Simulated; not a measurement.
A run of the program is set up as follows.

The input input.yaml:

```yaml
crystal:
  lattice:
    - [3.58633, 0.0, 0.0]
    - [0.0, 3.58633, 0.0]
    - [0.0, 0.0, 2.80932]
  atoms:
    - { symbol: Ti, position: [0.0, 0.0, 0.0] }
    - { symbol: As, position: [0.5, 0.5, 0.0] }
hamiltonian:
  xc: pbesol
  pseudopotentials: { kind: paw }
kpoints:
  mp_grid: { grid: [8, 8, 9] }
scf:
  occupations: { method: fermi_dirac, width: 0.05 }
output:
  forces: true
  stress: true
  eigenvalues: true
relax:
  f_tol: 0.01
  max_steps: 40
  cell: { stress_tol: 0.05, p_target: 10.0 }
```

Potentials or basis: built-in PAW.

Run with:

```sh
$ dft run input.yaml --threads 2 --pin off --max-ram 5632MiB --backend cpu --events-out ev --progress --plain --runs-dir out
```

(1) Estimate the space group after relaxing (to 0.05 Å).

(2) Predict the relaxed volume.

(3) Predict the relaxed cell.

Results:

(1) P4/mmm (No. 123).

(2) 16.73 Å³/atom.

(3) a = 3.501 Å, b = 3.501 Å, c = 2.731 Å, α = 90.00°, β = 90.00°, γ = 90.00°.

Caveat: the PAW data sets come from PBE, with cores solved anew for the run's functional, which leaves a small shift of forces and pressure.

Cost: the PBEsol cell relaxation behind this (2 atoms in its input) took 7.7 s of wall time on 2 threads of Intel Xeon Platinum 8375C (Ice Lake), with a peak memory of 0.43 GiB. The host was shared, and the program was a development build.
